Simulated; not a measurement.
This is a band-structure calculation with the program on InGa3N4 as one 8-atom ordering (P-4m2) on the zincblende lattice; the level of theory is PBE. The geometry is the r2SCAN minimum.

```yaml
crystal:
  lattice:
    - [3.2576606463, 0.0, 0.0]
    - [0.0, 3.2576606463, 0.0]
    - [0.0, 0.0, 9.3006318218]
  atoms:
    - { symbol: Ga, position: [0.0, 0.0, 0.7645209148] }
    - { symbol: "N", position: [0.0, 0.5, 0.8823748203] }
    - { symbol: Ga, position: [0.5, 0.5, 0.0] }
    - { symbol: "N", position: [0.5, 0.0, 0.1176251797] }
    - { symbol: Ga, position: [0.0, 0.0, 0.2354790852] }
    - { symbol: "N", position: [0.0, 0.5, 0.3520366159] }
    - { symbol: In, position: [0.5, 0.5, 0.5] }
    - { symbol: "N", position: [0.5, 0.0, 0.6479633841] }
kpoints:
  mp_grid: { grid: [8, 8, 4] }
  band_path:
    path:
      - [[0.0, 0.0, 0.0], [6.17543883125e-51, 0.5, 1.427551416886e-33], [0.5, 0.5, -1.846971355111e-18], [0.0, 0.0, 0.0], [4.320971949747e-37, -1.748129653445e-50, 0.5], [1.575816072987e-35, 0.5, 0.5], [0.5, 0.5, 0.5], [4.320971949747e-37, -1.748129653445e-50, 0.5]]
      - [[6.17543883125e-51, 0.5, 1.427551416886e-33], [1.575816072987e-35, 0.5, 0.5]]
      - [[0.5, 0.5, -1.846971355111e-18], [0.5, 0.5, 0.5]]
    npoints: 10
hamiltonian:
  xc: pbe
scf:
  occupations: { method: fermi_dirac, width: 0.02 }
  n_extra_bands: 6
output:
  forces: true
  stress: true
  eigenvalues: true
```

Some lines of the output have been replaced by numbered gaps.
```
Functional definition: PBE
Crystal: 8 atoms, lattice volume = 98.702 Å³
Basis set: ecut = 420 eV, 1967 PW (Γ)
Bands: 42, of which v1, the nominal top of the filled ones, is band 36 counted from 1 (35 counted from 0)
Symmetry: 8 space group operations
Space group: P-4m2 (ITA 115)
k-points: 45 of 256 (time reversal used)
Free energy (F): -18484.998504 eV
[1]
--- Forces (eV/Å), atoms counted from 1 ---
  atom   1  Ga      0.00000      0.00000    -0.02541
  atom   2  N       0.00000      0.00000      0.00010
  atom   3  Ga      0.00000      0.00000      0.00000
  atom   4  N       0.00000      0.00000    -0.00010
  atom   5  Ga      0.00000      0.00000      0.02541
  atom   6  N       0.00000      0.00000      0.02608
  atom   7  In      0.00000      0.00000      0.00000
  atom   8  N       0.00000      0.00000    -0.02608
--- Stress (GPa, compression-positive) ---
        5.527303       0.000000       0.000000
        0.000000       5.527303       0.000000
        0.000000       0.000000       5.481091
  P = ⅓ Tr σ = 5.5119 GPa (55.119 kbar)
--- Band table (eV; the first three rows and the last of 45) ---
[2]
```

The rows of the band table are 0: (0, 0, 0) = Γ, 1: (0, 0, 1/4), 2: (0, 0, -1/2) = Z, 44: (-1/2, -1/2, -1/2) = A.

Q: Give the withheld lines. They hold the Fermi energy and the band table.

A:
```
[1]
Fermi energy:    10.286875 eV
[2]
  k-point 0: bands = […, 8.1213, 8.5839, 8.5839, 9.6166, 9.8307, 9.8307, 10.7238, 13.1048, 13.8256, 13.9881, …]
  k-point 1: bands = […, 7.8633, 8.8826, 8.8826, 9.0246, 9.7269, 9.7269, 11.3296, 13.0428, 13.5043, 13.9665, …]
  k-point 2: bands = […, 8.0839, 8.1617, 9.1692, 9.1692, 9.5515, 9.5515, 12.0548, 12.5479, 13.4651, 13.8367, …]
  k-point 44: bands = […, 6.6301, 6.7603, 6.7751, 6.7751, 6.8642, 6.9989, 13.8996, 13.8996, 14.4041, 14.4041, …]
```
Only the leading digits can be foreseen; the rest is this run's record.

With PBE the gap is 0.89 eV and direct, at Γ. The gap is the least over the mesh and the extra points. The mean pressure at these positions is +5.51 GPa, compression counted positive. The largest force is 0.03 eV/Å.

Run as `dft run input.yaml --threads 4 --pin off --max-ram 6451MiB --backend cpu --events-out ev --progress --plain --runs-dir out`. It took 10 s on 4 threads of Arm Neoverse V1, with other jobs on the host, load about 0.5 per core; peak host memory 0.52 GiB.

(Calculated; spin-unpolarised; the phase may be known or hypothetical.)

No spin-orbit coupling is included; it can move band edges with weight on the heavy atoms by tenths of an eV.
